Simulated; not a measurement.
The calculation used DFT PBE, scalar-relativistic, plane waves, PAW. Cutoff 420 eV, Γ-centred meshes of about 0.25 Å⁻¹ or finer for metals and 0.3 Å⁻¹ for insulators (2π included), Gaussian smearing. No spin polarisation.

This relaxed TiH5 cell comes from a structure search over trial cells.

Space group P1 (No. 1). a = 2.951 Å, b = 2.951 Å, c = 17.711 Å, α = 91.47°, β = 90.21°, γ = 119.95°
| atom | site | symmetry | x | y | z |
| --- | --- | --- | --- | --- | --- |
| Ti | 1a | 1 | 0.6912 | 0.3156 | 0.9219 |
| Ti | 1a | 1 | 0.3779 | 0.6827 | 0.0755 |
| H | 1a | 1 | 0.3636 | 0.6587 | 0.9658 |
| H | 1a | 1 | 0.0176 | 0.9704 | 0.8685 |
| H | 1a | 1 | 0.0515 | 0.0279 | 0.1289 |
| H | 1a | 1 | 0.7056 | 0.3396 | 0.0316 |
| H | 1a | 1 | 0.2513 | 0.7117 | 0.3064 |
| H | 1a | 1 | 0.4018 | 0.6340 | 0.3321 |
| H | 1a | 1 | 0.5811 | 0.3993 | 0.6956 |
| H | 1a | 1 | 0.6827 | 0.2671 | 0.6697 |
| H | 1a | 1 | 0.8974 | 0.0703 | 0.4893 |
| H | 1a | 1 | 0.9782 | 0.9226 | 0.5146 |

Q: Does it survive phonon and random-displacement tests?

A: As far as tested, yes. The phonons at Γ show no imaginary mode. (Phonon run: 12×12×2 k mesh, Gaussian smearing of 0.10 eV.) After random moves of the atoms it relaxes back. Other q points weren't tested. The optical modes at Γ run from 10 to 4324 cm⁻¹. Ti on its first site is surrounded by 7 H at 1.87–1.95 Å; Ti on its second site has 7 H at 1.87–1.95 Å; H on its first site is surrounded by 4 Ti at 1.87–1.94 Å, 3 H at 2.06 Å and 3 H at 2.42 Å; H on its second site is surrounded by 3 Ti at 1.95 Å and 3 H at 2.42 Å; 8 more sites not described.

No dispersion correction is applied, so the spacing and binding between layers, chains or molecules are poorly described. Phonons of metals hang on the k mesh and the smearing.

Wall times, where recorded: PBE cell relaxation (12 atoms), 33 s on 4 threads; PBE phonon run, 7.2 min on 3 threads. They ran on Intel Xeon Platinum 8259CL (Skylake/Cascade Lake). Launch command of the longer: `dft run input.yaml --threads 3 --pin off --max-ram 7680MiB --backend cpu --events-out ev --progress --plain --runs-dir out`. Each time covers all that its run computed. The hosts were shared, and the program was a development build.
